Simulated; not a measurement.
All numbers below come from DFT PBE, scalar-relativistic, plane waves, PAW. All cells share a 420 eV cutoff and Γ-centred k meshes spaced at most about 0.3 Å⁻¹ (about 0.25 or finer for metals, 2π included). No spin polarisation.

Temperature and zero-point effects are left out.

Compare these two cells of Al₂B₂N, each relaxed at this level.

1.

```
Al B N
1.0
    -1.92874    1.92874    5.09455
     1.92874   -1.92874    5.09455
     1.92874    1.92874   -5.09455
Al B N
2 2 1
Cartesian
  0.0000 1.9287 2.5473
  1.9287 0.0000 2.5473
  0.0000 0.0000 3.7353
  0.0000 0.0000 6.4538
  0.0000 0.0000 5.0945
```

2.

```
Al B N
1.0
     2.58109    0.00000    0.00000
    -1.29054    2.23529    0.00000
     0.00000    0.00000   12.44037
Al B N
2 2 1
Direct
  0.00000 0.00000 0.94664
  0.66667 0.33333 0.65496
  0.66667 0.33333 0.29880
  0.33333 0.66667 0.80080
  0.33333 0.66667 0.29880
```

Problem. Which would you expect to be lower, and how large is the difference?

Solution. Cell 2 is lower, by 78 meV/atom. Cell 1 has space group I4/mmm (No. 139), 15.2 Å³/atom and no gap on its mesh; cell 2 has space group P3m1 (No. 156), 14.4 Å³/atom and no gap. Counting B or N atoms around Al (for each partner element, those within 1.25 times its shortest distance or 1.15 times the sum of covalent radii, where it is the nearest in units of that sum or under 1.3), cell 1 has Al 4 and cell 2 has Al 3. In cell 1, Al has 4 B at 2.27 Å; B has 1 N at 1.36 Å and 4 Al at 2.27 Å; N is surrounded by 2 B at 1.36 Å. In cell 2, Al on its first site is surrounded by 3 B at 2.35 Å and 6 Al at 2.58 Å; B on its first site has 3 N at 1.49 Å; N has 3 B at 1.49 Å; 2 more sites not described. Both come from invented guesses. The lowest form computed isn't among them: it has space group P-3m1 (No. 164), 9.1 Å³/atom and lies 0.37 eV/atom below the best shown.

No dispersion correction is applied, so the spacing and binding between layers, chains or molecules are poorly described (P3m1), and this can change margins and order among such cells. Cells relaxed within their symmetry can be saddle points. Some candidate types were left out of the draw beforehand, so a known form may be missing.
